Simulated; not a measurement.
An input:

```yaml
crystal:
  lattice:
    - [4.9222379133, 0.0, 0.0]
    - [-2.4611189567, 4.2627830764, 0.0]
    - [0.0, 0.0, 2.9406547457]
  atoms:
    - { symbol: Au, position: [1.0, 1.0, 0.0] }
    - { symbol: Au, position: [0.3333333333, 0.6666666667, 0.5] }
    - { symbol: Au, position: [0.6666666667, 0.3333333333, 0.5] }
hamiltonian:
  xc: pbe
  pseudopotentials:
    kind: paw
    paw:
      Au: "pseudopotentials/Au.paw"
basis:
  ecutwfc: 420
  fft_grid_basis: typed
kpoints:
  mp_grid: { grid: [9, 9, 13], shift: [0, 0, 0] }
magnetization:
  spin_polarized: false
scf:
  occupations: { method: fermi_dirac, width: 0.1 }
  lower_state_search: "off"
output:
  stress: true
```

Terminal output

```
Engine: dft, x86_64-unknown-linux-gnu
Pseudopotentials: kind: paw
Pseudopotential: Au, paw, valence charge 19, recommended cutoff 420 eV (normal) 
Functional definition: PBE
  parameter kappa = 0.804
  parameter beta = 0.06672455060314922
  exchange = pbe_x(kappa = kappa, mu = beta*pi^2/3)
  correlation = pbe_c(beta = beta)
Crystal: 3 atoms, lattice volume = 61.702 Å³
Basis set: ecut = 420 eV, 1191 PW (Γ)
Bands: 33, of which v1, the nominal top of the filled ones, is band 29 counted from 1 (28 counted from 0)
Symmetry: 24 space group operations
Space group: P6/mmm (ITA 191), of the structure as read, at distance tolerance 4.0e-5 Å
k-points: 84 of 1053
Non-local potential: Au, projectors of the file, l = 0: 3, l = 1: 2, l = 2: 2, l = 3: 1
PAW form: soft (Blöchl's): semilocal exchange-correlation on the pseudo side does not see the compensation charge
PAW one-centre angular grid: Au, 590 points (default); XC on 64 Gauss nodes
Initial density: superposition of atomic densities (neutral atoms: chi_scale 0, normalization atom), corrected by the library's trained network
Initial wavefunctions: pseudopotential atomic-orbital guess
Functional: x = pbe(κ = 0.804, μ = 0.2195149727645171), c = pbe(β = 0.06672455060314922)
SCF iter   1: F=—  HF=-39447.549075 eV  |F-HF|=—  |Δ(HF+E_count)|=         —  Δρ=1.76e-3  dr2=7.07e-4  ethr=1.77e-3  ⟨swp⟩=5.4  Hψ=9156  notcnv=0
SCF iter   2: F=—  HF=-39447.551530 eV  |F-HF|=—  |Δ(HF+E_count)|=   2.45e-3  Δρ=1.06e-3  dr2=2.80e-4  ethr=1.24e-6  ⟨swp⟩=2.6  Hψ=5994  notcnv=0
SCF iter   3: F=—  HF=-39447.551805 eV  |F-HF|=—  |Δ(HF+E_count)|=   2.76e-4  Δρ=1.34e-4  dr2=8.01e-6  ethr=4.92e-7  ⟨swp⟩=2.0  Hψ=4132  notcnv=0
SCF iter   4: F=—  HF=-39447.551813 eV  |F-HF|=—  |Δ(HF+E_count)|=   7.43e-6  Δρ=5.14e-5  dr2=1.39e-6  ethr=1.40e-8  ⟨swp⟩=2.2  Hψ=4470  notcnv=0
SCF iter   5: F=—  HF=-39447.551813 eV  |F-HF|=—  |Δ(HF+E_count)|=   4.25e-7  Δρ=1.37e-5  dr2=1.63e-7  ethr=2.45e-9  ⟨swp⟩=2.5  Hψ=3883  notcnv=0
SCF iter   6: F=-39447.551813 eV  HF=-39447.551813 eV  |F-HF|=4.05e-9  |Δ(HF+E_count)|=   1.40e-9  Δρ=3.68e-6  dr2=1.24e-8  ethr=1.75e-10  ⟨swp⟩=4.1  Hψ=9123  notcnv=0
SCF 1 converged in 6 iterations: F = -39447.551813 eV  dr2 = 1.24e-8
SCF converged after 6 iterations
Free energy (F): -39447.551813 eV
Harris-Foulkes:  -39447.551813 eV  (|F-HF|=4.05e-9)
Internal energy: -39447.518325 eV  (E = F + TS)
E sigma→0 (E₀):  -39447.535069 eV
Entropy (-TS):   -0.033488 eV (-11.163 meV/atom)
Fermi energy:    15.889981 eV
--- Per-component energies (eV) ---
  E_band       = -849.317608
  E_kinetic    = 1807.743735
  E_local      = -5967.767678  (includes V_loc(G=0)·N_el)
  E_nonlocal   = 224.208486
  E_hartree    = 2496.178172
  E_xc         = -679.718611
  E_vxc        = -819.690923  (∫ρ·V_xc dr)
  E_paw        = -29120.921190  (= ΣΔE_a)
  E_vpaw       = -1086.172492  (= ΣTr[D̂ρ^β])
  E_aug_tail   = 0.004361  (compensation charges beyond the density's cutoff)
  E_ewald      = -8207.245599
  E_smearing   = -0.033488  (= −TS)
  E_closure    = -0.000000  (closes the sum)
  Σ components = -39447.551813   (vs F -39447.551813, Δ=0.00e0)
--- Stress (GPa, compression-positive) ---
      -10.545286      -0.000000      -0.000000
       -0.000000     -10.545286      -0.000000
       -0.000000      -0.000000     -10.963246
  P = ⅓ Tr σ = -10.6846 GPa (-106.846 kbar)
```

Launched by

```sh
dft run input.yaml --threads 1 --pin off --max-ram 3584MiB --backend cpu --events-out ev --progress --plain --runs-dir out
```

On 1 thread of Intel(R) Xeon(R) Platinum 8259CL CPU @ 2.50GHz (Skylake/Cascade Lake) (shared host) this took about 9.5 s of wall time and 9.3 s of CPU time.
